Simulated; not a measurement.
All numbers below come from DFT PBE, scalar-relativistic, plane waves, PAW. Settings: cutoff 420 eV, Γ-centred meshes spaced at most about 0.3 Å⁻¹, and about 0.25 Å⁻¹ or finer for metals (2π included), Gaussian smearing. No spin polarisation.

Energies over the elements count from the elements' standard structures at the same level (O₂ as a molecule), with no fitted energy shifts.

All energies are static (0 K, no zero-point motion). Only the structures computed here compete, so a lower one can exist. Spin–orbit coupling, which can matter for Te, is left out. The reference form of Te is held partly by dispersion forces, which this level lacks.

A search for ZnTe2O3 gave 7 distinct relaxed structures. Coordination counts O atoms around Te and Zn (those within 1.25 times the shortest such distance or 1.15 times the sum of covalent radii; a plus sign parts nearer from farther groups; the shortest distance is added where it is long for a bond). Cells relaxed within their symmetry can be saddle points.

Problem. What is the best candidate for ZnTe2O3?

Solution. The one with space group R-3m (No. 166), reached from: Ce2Al3Fe type (R-3m). It has a = 5.822 Å, c = 9.147 Å, 14.9 Å³/atom, no gap on the mesh. Zn is surrounded by 6 O at 2.27 Å; Te is surrounded by 3 O at 2.24 Å; O has 2 Te at 2.24 Å and 2 Zn at 2.27 Å. Its energy over the elements is −0.28 eV/atom. A negative formation energy is needed for stability but isn't enough: competing phases decide. An observed structure of this formula, if there is one, may be missing.

Space group R-3m:H (No. 166). a = 5.822 Å, b = 5.822 Å, c = 9.147 Å, α = 90.00°, β = 90.00°, γ = 120.00°
```csv
atom,site,symmetry,x,y,z
Zn,3a,-3m,0.0000,0.0000,0.0000
Te,6c,3m,0.3333,0.6667,0.3385
O,9d,.2/m,0.8333,0.1667,0.1667
```

Problem. How much higher is the I4/mmm structure with 18.2 Å³/atom and coordination Zn 12 from 3.4 Å, Te 1+4 (reached from: random cell)?

Solution. 138 meV/atom. It has no gap on its mesh.

Problem. How much higher is the P-3m1 structure with 18.7 Å³/atom and coordination Zn 12 from 3.5 Å, Te 3 (reached from: RbAu3Se2 type (P-3m1))?

Solution. 23 meV/atom. It has no gap on its mesh.
